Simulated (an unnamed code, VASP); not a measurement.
## One calculation of AlGaN2, two programs

The input POSCAR:

```
AlGaN2
1.0
    1.5677238935      0.9051258119      5.1201613484
   -1.5677238935      0.9051258119      5.1201613484
    0.0000000000     -1.8102516238      5.1201613484
Al Ga N
1 1 2
Direct
    1.0002576467      0.0002576467      0.0002576467
    0.4997971947      0.4997971947      0.4997971947
    0.3723428200      0.3723428200      0.3723428200
    0.8776023386      0.8776023386      0.8776023386
```

Contents of INCAR.step1:

```
SYSTEM = AlGaN2
PREC = Accurate
ENCUT = 520
EDIFF = 1E-5
ISMEAR = 0
SIGMA = 0.01
LREAL = .FALSE.
LASPH = .TRUE.
NELM = 100
ALGO = Normal
ISIF = 2
LWAVE = .TRUE.
NBANDS = 21
GGA = PE
```

The input INCAR.step2:

```
SYSTEM = AlGaN2
PREC = Accurate
ENCUT = 520
EDIFF = 1E-7
ISMEAR = 0
SIGMA = 0.01
LREAL = .FALSE.
LASPH = .TRUE.
NELM = 100
ALGO = Normal
ISIF = 2
LWAVE = .FALSE.
LCHARG = .TRUE.
GGA = PE
LHFCALC = .TRUE.
AEXX = 0.05
PRECFOCK = Normal
HFRCUT = -1
LELF = .TRUE.
LVHAR = .TRUE.
NBANDS = 21
ISTART = 1
```

File KPOINTS:

```
Automatic mesh
0
G
  4 4 4
  0 0 0
```

Input for the unnamed code:

```yaml
crystal:
  lattice:
    - [1.5677238935, 0.9051258119, 5.1201613484]
    - [-1.5677238935, 0.9051258119, 5.1201613484]
    - [0.0, -1.8102516238, 5.1201613484]
  atoms:
    - { symbol: Al, position: [1.0002576467, 0.0002576467, 0.0002576467] }
    - { symbol: Ga, position: [0.4997971947, 0.4997971947, 0.4997971947] }
    - { symbol: "N", position: [0.37234282, 0.37234282, 0.37234282] }
    - { symbol: "N", position: [0.8776023386, 0.8776023386, 0.8776023386] }
kpoints:
  mp_grid: { grid: [4, 4, 4] }
hamiltonian:
  xc: { exchange: pbe, correlation: pbe, exx: { coeff: 0.05 } }
scf:
  occupations: { method: fixed }
  n_extra_bands: 5
output:
  forces: true
  stress: true
  eigenvalues: true
```

Alike in both runs: task single point; functional PBE-based global hybrid; k mesh 4 × 4 × 4; no spin polarisation.

```csv
,VASP,unnamed code
version,VASP 6.6.1,unnamed code
potentials or method,"VASP PAW PBE potentials, release 64 (Al, Ga_d, N)",plane waves
plane-wave cutoff (eV),520,420
occupations,"gaussian, width 0.01 eV",fixed
valence electrons in the cell,26,26
```

The unnamed code gave:

```
gap on the k mesh at the Fermi level (eV)       : 3.10
pressure (GPa)                                  : 4.2
largest component of the traceless stress (GPa) : 0.34
rms of the force components (eV/Å)              : 0.029
```

Question: Estimate VASP's values.

Answer: gap on the k mesh at the Fermi level (eV): 3.12; pressure (GPa): 4.1; largest component of the traceless stress (GPa): 0.26; rms of the force components (eV/Å): 0.033.

Atom by atom the forces differ by 0.005 eV/Å (rms over components). The unnamed code warned: «stress_exchange_threshold_loose».

Caveats: the k mesh is coarse (spacing up to 0.59 Å⁻¹), so the values aren't converged; the PAW data sets were made with another functional, which shifts forces and pressure a little (VASP). A k mesh can miss the band edges.

Time and hardware:

- unnamed code: 15 s of wall time on 4 threads (processor not recorded), started by `dft run input.yaml --threads 4 --pin off --max-ram 3686MiB --backend cpu --events-out ev --progress --plain --runs-dir out`.

Each run was timed once on a host shared with other jobs, which can slow it. A time includes anything else that the run computed. The unnamed code was a development build.
